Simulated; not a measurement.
## A series in temperature on BaTe

Harmonic vibrational free energy, entropy and heat capacity at constant volume, per atom, from the force constants of a q mesh, imaginary modes left out; plane waves with PAW datasets, Gamma-centred k mesh. The results are calculated, by an electronic-structure code.

Structure of every row (space group P-6m2, No. 187):
```
CELL_PARAMETERS angstrom
4.80820 0.00000 0.00000
-2.40410 4.16400 0.00000
0.00000 0.00000 4.41020
ATOMIC_POSITIONS crystal
Ba 0.33333 0.66667 0.50000
Te 0.00000 0.00000 0.00000
```

Settings of every row: functional PBE; dispersion none; spin none; wave cutoff 420 eV; k mesh 10x10x6; occupations fixed; smearing width 0 eV; pressure 0 GPa; phonon method linear response; q mesh 2x2x2.

Limits: coarse q mesh; field response not converged on the k mesh; phonon interpolation lacks quadrupole term; no spin-orbit coupling, which can matter with elements this heavy; the cell comes from a prototype or a list of computed structures and needn't be the stable phase.

```
row  temperature (K)  phonon heat capacity (kB/atom)  phonon entropy (kB/atom)  phonon free energy (meV/atom)
  1              200                           2.922                     5.086                          -34.6
  2              300                               ?                         ?                              ?
  3              400                            2.98                     7.136                         -141.9
  4              500                           2.987                     7.802                         -206.4
  5              600                           2.991                     8.347                           -276
  6              700                           2.993                     8.808                           -350
  7              800                           2.995                     9.208                         -427.7
  8              900                           2.996                     9.561                         -508.6
  9             1000                           2.996                     9.877                         -592.3
```

Question: what phonon heat capacity and phonon entropy should row 2 give?

Worked fit of phonon heat capacity. At high temperature a harmonic heat capacity falls short of its limit by a term in 1/T², so take t = (100 K / T)². The shown rows have t = 0.25, 0.0625, 0.04, 0.02778, 0.02041, 0.01562, 0.01235, 0.01. Their means are 0.054832 and 2.9825 kB/atom; the sums about the means are S_tt = 0.04564 and S_ty = -0.01415, whose ratio is the slope. Least squares give phonon heat capacity = 2.9995 − 0.3101 × t kB/atom. All shown rows lie on it to the printed digit. The constant, 2.9995 kB/atom, is to be held against the harmonic limit of 3 k_B an atom. The withheld row has t = 0.11111, so the fit gives 2.9995 − 0.3101 × (0.11111) = 2.965 kB/atom.

The calculation gave 2.965 kB/atom. The fit meets it to the printed digit.

Worked fit of phonon entropy. Entropy rises as the heat capacity times the change of ln T, so take t = ln(T / 300 K). The shown rows have t = -0.4055, 0.2877, 0.5108, 0.6931, 0.8473, 0.9808, 1.0986, 1.204. Least squares give phonon entropy = 6.2838 + 2.96238 × t + 0.01891 × t² kB/atom; a straight line predicts inner rows, each left out in turn, worse (root mean square 0.005 against 0.0012 kB/atom). The rows lie off it by 0.000, -0.002, 0.000, 0.001, 0.001, 0.001, 0.000, -0.001. The slope at t = 0, 2.96 kB/atom, estimates the heat capacity at 300 K. The withheld row has t = 0, so the fit gives 6.2838 + 2.96238 × (0) + 0.01891 × (0)² = 6.284 kB/atom.

The calculation gave 6.281 kB/atom. The fit lies 0.003 kB/atom (0.063 % of the column's range) above it; its largest miss of a shown row is 0.002 kB/atom.

The other values of row 2: phonon free energy -83.9 meV/atom.

Time and hardware: the PBE phonon run behind this took 8 min on one thread of Arm Neoverse V2, with a peak memory of 1.3 GiB. The command was `dft run input.yaml --threads 1 --pin off --max-ram 2048MiB --backend cpu --events-out ev --progress --plain --runs-dir out`. The host was shared with other jobs. The program was a development build.
